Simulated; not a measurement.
# Band structure of VO

```
CELL_PARAMETERS angstrom
0.00000 2.12274 2.12274
2.12274 0.00000 2.12274
2.12274 2.12274 0.00000
ATOMIC_POSITIONS crystal
V 0.00000 0.00000 0.00000
O 0.50000 0.50000 0.50000
```

Atoms are numbered in the order listed.

The conventional cell has a = 4.245 Å, b = 4.245 Å, c = 4.245 Å, α = 90.00°, β = 90.00°, γ = 90.00°. V (atom 1) has 6 O at 2.12 Å as nearest neighbours. Around O (atom 2) lie 6 V at 2.12 Å.

The cell was built from the rocksalt type and relaxed in the same program, and has space group Fm-3m; it needn't be a known or the stable phase.

Semilocal functionals without U often leave such compounds metallic or with too small a gap, and the real magnetic order may differ.

Other magnetic orders may lie lower; this is the state that the run reached.

Theory: DFT, PBE, all-electron LAPW, scalar-relativistic.

The runs use a Γ-centred 13×13×13 k mesh, Fermi–Dirac smearing of 0.03 eV, basis error target 0.5 meV/atom, spin-polarised from start moments V1 1.5 μB, ending with a cell moment of 1.78 μB.

Points in fractions of the reciprocal vectors of this cell: Γ (0, 0, 0), X (0.5, 0, 0.5), U (0.625, 0.25, 0.625), K (0.375, 0.375, 0.75), L (0.5, 0.5, 0.5), W (0.5, 0.25, 0.75). The path joins them by straight lines in the order Γ–X–U–K–Γ–L–W–X; legs that retrace an earlier one aren't tabulated. Energies are in eV from the Fermi level.

Q: Metal or insulator at this level of theory?

A: No gap opens: metallic or semimetallic.

Q: Tabulate bands 12 to 17 of the spin-up channel, counted from the lowest band of the run, along the path.

A: 
```tsv
k (1/Å)	point	band 12	band 13	band 14	band 15	band 16	band 17
0.00	Γ	-5.35	-1.99	-1.99	-1.99	-0.51	-0.51
0.37		-5.68	-2.34	-1.35	-1.35	-0.39	0.13
0.74		-6.09	-3.11	-0.28	-0.28	-0.08	0.73
1.11		-6.25	-3.78	0.24	0.31	0.31	1.03
1.48	X	-6.26	-4.04	0.38	0.42	0.42	0.93
1.61		-6.32	-3.85	0.40	0.40	0.48	0.96
1.74		-6.48	-3.40	0.34	0.34	0.78	1.03
1.87		-6.70	-2.84	0.24	0.24	1.11	1.20
2.00	U	-6.93	-2.23	0.10	0.11	1.15	1.69
2.23		-7.15	-1.72	-0.37	0.27	1.10	1.96
2.46		-7.35	-1.07	-0.99	0.33	1.06	2.07
2.68		-7.15	-1.72	-0.37	0.27	1.10	1.96
2.91	K	-6.93	-2.23	0.10	0.11	1.15	1.69
3.30		-7.36	-0.54	-0.49	-0.48	0.95	2.80
3.69		-6.73	-1.21	-1.20	-0.30	0.38	2.32
4.09		-5.79	-1.78	-1.77	-1.34	-0.19	0.60
4.48	Γ	-5.35	-1.99	-1.99	-1.99	-0.51	-0.51
4.80		-5.81	-1.77	-1.73	-1.73	0.07	0.07
5.12		-6.65	-1.30	-1.13	-1.13	1.29	1.29
5.44		-7.29	-0.58	-0.49	-0.49	2.40	2.40
5.76	L	-7.52	-0.20	-0.20	-0.11	2.85	2.85
6.02		-7.46	-0.44	-0.30	-0.09	2.33	2.74
6.28		-7.34	-0.84	-0.64	0.11	1.63	2.43
6.55		-7.35	-1.07	-0.99	0.33	1.06	2.07
6.81	W	-7.61	-1.12	-1.12	0.42	0.82	1.90
6.99		-7.44	-1.98	-0.42	0.42	0.81	1.75
7.18		-6.99	-2.89	0.07	0.42	0.75	1.35
7.36		-6.49	-3.68	0.33	0.42	0.55	1.01
7.55	X	-6.26	-4.04	0.38	0.42	0.42	0.93
```

Cost: the run behind this (2 atoms in its input) needed 60 s on one thread (processor not recorded). The program was a development build.
